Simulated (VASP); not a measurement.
# GaAs: convergence, band gap

GaAs, F-43m (no. 216), 2 atoms in the cell. Becke-Johnson (c = 1); PAW potentials As_d, Ga_d (PBE set). VASP 6.6.1.

Wanted: smallest gap over path and mesh within 0.02 eV; direct gap, path and mesh within 0.02 eV.

POSCAR:
```
GaAs
1.0
    0.0000000000      2.8268500000      2.8268500000
    2.8268500000      0.0000000000      2.8268500000
    2.8268500000      2.8268500000      0.0000000000
As Ga
1 1
Direct
    0.7500000000      0.7500000000      0.7500000000
    0.0000000000      0.0000000000      0.0000000000
```

The series start from ENCUT (eV): 520; k mesh: 6 x 6 x 6; Potential files: As, Ga_d; PREC: Accurate; LASPH: yes; EDIFF (eV): 1e-6; mixing and start: Broyden, LMIXTAU. Each series keeps the choices made before it, and each single choice may use up half of a tolerance. Times cover all steps of a run.

## ENCUT (eV)

| ENCUT (eV) | Smallest gap over path and mesh (eV) | Direct gap, path and mesh (eV) |
|---|---|---|
| 300 | 0.726 | 0.726 |
| 350 | 0.722 | 0.722 |
| 400 | 0.717 | 0.717 |
| 450 | 0.715 | 0.715 |
| 520 | 0.715 | 0.715 |
| 600 | 0.714 | 0.714 |
| 700 | 0.711 | 0.711 |
| 800 (reference) | 0.710 | 0.710 |

Chosen: 400, the loosest value from which every tighter one stays within half of the tolerance.

## k mesh

| k mesh | Smallest gap over path and mesh (eV) | Direct gap, path and mesh (eV) | Time (s) |
|---|---|---|---|
| 4 x 4 x 4 | 0.718 | 0.718 | 18 |
| 6 x 6 x 6 | 0.717 | 0.717 | 18 |
| 8 x 8 x 8 | 0.717 | 0.717 | 25 |
| 10 x 10 x 10 (reference) | 0.717 | 0.717 | 26 |

Chosen: 4 x 4 x 4.

## Potential files

| Potential files | Smallest gap over path and mesh (eV) | Direct gap, path and mesh (eV) | Time (s) |
|---|---|---|---|
| As, Ga | 0.753 | 0.753 | 15 |
| As, Ga_d | 0.718 | 0.718 | 18 |
| As_d, Ga_d (reference) | 0.604 | 0.604 | 17 |

Chosen: As_d, Ga_d; the one before it in the list is off by more than half of the tolerance.

## PREC

| PREC | Smallest gap over path and mesh (eV) | Direct gap, path and mesh (eV) | Time (s) |
|---|---|---|---|
| Low | 0.623 | 0.623 | 9.0 |
| Normal | 0.608 | 0.608 | 10 |
| Accurate (reference) | 0.604 | 0.604 | 17 |

Chosen: Normal.

## LASPH

| LASPH | Smallest gap over path and mesh (eV) | Direct gap, path and mesh (eV) | Time (s) |
|---|---|---|---|
| no | 0.616 | 0.616 | 6.1 |
| yes (reference) | 0.608 | 0.608 | 10 |

Chosen: no.

## EDIFF (eV)

| EDIFF (eV) | Smallest gap over path and mesh (eV) | Direct gap, path and mesh (eV) | Time (s) |
|---|---|---|---|
| 0.001 | 0.616 | 0.616 | 5.2 |
| 0.0001 | 0.616 | 0.616 | 5.8 |
| 1e-5 | 0.616 | 0.616 | 6.2 |
| 1e-6 | 0.616 | 0.616 | 6.1 |
| 1e-7 (reference) | 0.616 | 0.616 | 6.5 |

Chosen: 0.001.

## Mixing and start

| Mixing and start | Smallest gap over path and mesh (eV) | Direct gap, path and mesh (eV) | Time (s) |
|---|---|---|---|
| Broyden, LMIXTAU | 0.616 | 0.616 | 5.2 |
| LMIXTAU off | 0.616 | 0.616 | 5.5 |
| IMIX 1, AMIX 0.2 | 0.616 | 0.616 | 7.3 |
| IMIX 1, AMIX 0.4 | 0.616 | 0.616 | 6.6 |
| AMIX 0.2 | 0.617 | 0.618 | 7.2 |
| ALGO Fast | 0.617 | 0.617 | 7.2 |

Chosen: Broyden, LMIXTAU; no other choice that stays within half of the tolerance saves 30 % of the time.

Also changed on the way: bands in all (NBANDS): 21.

## All choices together

| Input | Smallest gap over path and mesh (eV) | Direct gap, path and mesh (eV) | Time (s) |
|---|---|---|---|
| program defaults, coarse mesh (naive) | 0.745 | 0.745 | 3.1 |
| chosen settings | 0.616 | 0.616 | 5.2 |
| reference settings throughout | 0.604 | 0.604 | 86 |

The tolerance is met.

## The input

INCAR.step1:
```
  PREC = Normal
  ENCUT = 400
  EDIFF = 1E-5
  ISMEAR = 0
  SIGMA = 0.02
  LREAL = False
  LASPH = True
  GGA_COMPAT = False
  ALGO = Normal
  NELM = 150
  ISIF = 2
  LWAVE = True
  LCHARG = False
  GGA = PE
  NBANDS = 21
  KPAR = 4
```

INCAR.step2:
```
  PREC = Normal
  ENCUT = 400
  EDIFF = 0.001
  ISMEAR = 0
  SIGMA = 0.02
  LREAL = False
  LASPH = False
  GGA_COMPAT = False
  ALGO = Normal
  NELM = 300
  ISIF = 0
  LWAVE = False
  LCHARG = False
  ISTART = 1
  METAGGA = MBJ
  CMBJ = 1.0
  NBANDS = 21
  LMIXTAU = True
  KPAR = 4
```

KPOINTS:
```
Automatic mesh
0
Gamma
  4 4 4
  0 0 0
```

KPOINTS_OPT:
```
path GXWKGLUWLK,UX
4
line-mode
reciprocal
 0.0000000000  0.0000000000  0.0000000000  G
 0.5000000000  0.0000000000  0.5000000000  X

 0.5000000000  0.0000000000  0.5000000000  X
 0.5000000000  0.2500000000  0.7500000000  W

 0.5000000000  0.2500000000  0.7500000000  W
 0.3750000000  0.3750000000  0.7500000000  K

 0.3750000000  0.3750000000  0.7500000000  K
 0.0000000000  0.0000000000  0.0000000000  G

 0.0000000000  0.0000000000  0.0000000000  G
 0.5000000000  0.5000000000  0.5000000000  L

 0.5000000000  0.5000000000  0.5000000000  L
 0.6250000000  0.2500000000  0.6250000000  U

 0.6250000000  0.2500000000  0.6250000000  U
 0.5000000000  0.2500000000  0.7500000000  W

 0.5000000000  0.2500000000  0.7500000000  W
 0.5000000000  0.5000000000  0.5000000000  L

 0.5000000000  0.5000000000  0.5000000000  L
 0.3750000000  0.3750000000  0.7500000000  K

 0.6250000000  0.2500000000  0.6250000000  U
 0.5000000000  0.0000000000  0.5000000000  X
```

Commands (each step's output is kept before the next begins):
```
cat potpaw_PBE.64/As_d/POTCAR potpaw_PBE.64/Ga_d/POTCAR > POTCAR
cp INCAR.step1 INCAR
mpirun -np 4 vasp_std > vasp.out
cp INCAR.step2 INCAR
mpirun -np 4 vasp_std > vasp.out
```

Limits: With a threshold this loose another algorithm can end at slightly other gaps.

The chosen input took VASP 6.6.1 5.2 s on 4 cores (Intel Xeon Platinum 8488C (Sapphire Rapids)), a shared host.

## An input that fails: ICHARG 11

VASP's message: ERROR: charge density could not be read from file CHGCAR for ICHARG>10.

Changes against the starting input:
```
(step 2)
+ ICHARG = 11
```
